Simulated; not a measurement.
# What a change of settings does to a run on CdO

The cell was built from the zincblende type and relaxed in the same program, and has space group F-43m; it needn't be a known or the stable phase.

First run: DFT, PBE, all-electron LAPW, non-relativistic.

Command: `dft run input.yaml --threads 1 --pin off --max-ram 2048MiB --backend cpu --events-out ev --progress --plain --runs-dir out` The run took 35 s on 1 thread of Arm Neoverse V2, with other jobs on the host, peak memory 0.4 GiB.

```yaml
crystal:
  lattice:
    - [0.0, 2.567081294, 2.567081294]
    - [2.567081294, 0.0, 2.567081294]
    - [2.567081294, 2.567081294, 0.0]
  atoms:
    - { symbol: Cd, position: [0.0, 0.0, 0.0] }
    - { symbol: O, position: [0.25, 0.25, 0.25] }
kpoints:
  mp_grid: { grid: [13, 13, 13] }
  band_path:
    path:
      - [0.0, 0.0, 0.0]
      - [-0.5, -0.5, 0.0]
      - [-0.375, -0.375, 0.25]
      - [-0.375, 0.0, 0.375]
      - [0.0, 0.0, 0.0]
      - [0.0, 0.0, 0.5]
      - [-0.5, -0.25, 0.25]
      - [-0.5, -0.5, 0.0]
    npoints: 5
scf:
  occupations: { method: fermi_dirac, width: 0.05 }
hamiltonian:
  xc: pbe
  pseudopotentials:
    kind: all_electron
    lapw: { basis_error: 0.0005 }
    relativity: none
output:
  forces: true
  stress: true
  eigenvalues: true
```

Result: converged; pressure 2.05 GPa; gap on the k mesh 0.15 eV (the mesh can miss the band edges); 8 SCF iterations.

The input is then changed:

```diff
@@ -21,5 +21,6 @@
     npoints: 5
 scf:
-  occupations: { method: fermi_dirac, width: 0.05 }
+  occupations: { method: methfessel_paxton, width: 0.1 }
+  convergence: { dr2_threshold: 1.0e-11 }
 hamiltonian:
   xc: pbe
```

Q: Predict the outcome of the changed run.

A: It converged; energy at zero smearing 0.0 meV/atom from the first run; pressure 2.04 GPa; gap on the k mesh 0.15 eV (the mesh can miss the band edges); 10 SCF iterations.
